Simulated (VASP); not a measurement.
Input of a VASP 6.6.1 run:

INCAR

```
PREC = Accurate
ENCUT = 520
EDIFF = 1E-7
ISMEAR = 0
SIGMA = 0.02
LREAL = F
LASPH = T
NELM = 80
ALGO = Normal
ISIF = 2
LWAVE = F
LCHARG = T
GGA = CA
LVHAR = T
```

KPOINTS

```
Automatic mesh
0
Gamma
  7 5 7
```

File POSCAR:

```
GaSb                                    
1.0
    4.3565735925      0.0000000000      0.0000000000
    0.0000000000      6.1611254600      0.0000000000
    0.0000000000      0.0000000000      4.2438437350
  Ga              Sb            
     2     2
Direct
     0.0000000000000000    0.9980958335917979    0.0000000000000000
     0.5000000000000000    0.4980958335917979    0.5000000000000000
     0.0000000000000000    0.2519041664082021    0.5000000000000000
     0.5000000000000000    0.7519041664082021    0.0000000000000000
```

Potentials or basis: VASP PAW LDA potentials, release 64 (Ga_d, Sb).

Command:

```sh
$ cat potpaw_LDA.64/Ga_d/POTCAR potpaw_LDA.64/Sb/POTCAR > POTCAR
$ mpirun -np 1 vasp_std > vasp.out
```

(1) What does it give for the pressure?

(2) What does it give for the band gap on the k mesh?

Answers

(1) -1.3 GPa.

(2) 0.09 eV.

Caveat: spin-orbit coupling is left out, which moves the levels of the heavy elements; an odd mesh through Γ misses points on the zone boundary, where band edges often lie.

Timing: the VASP run behind this (4 atoms in its input) took 34 s on one MPI rank of Intel Xeon 6975P-C (Granite Rapids). The host was shared with other jobs.
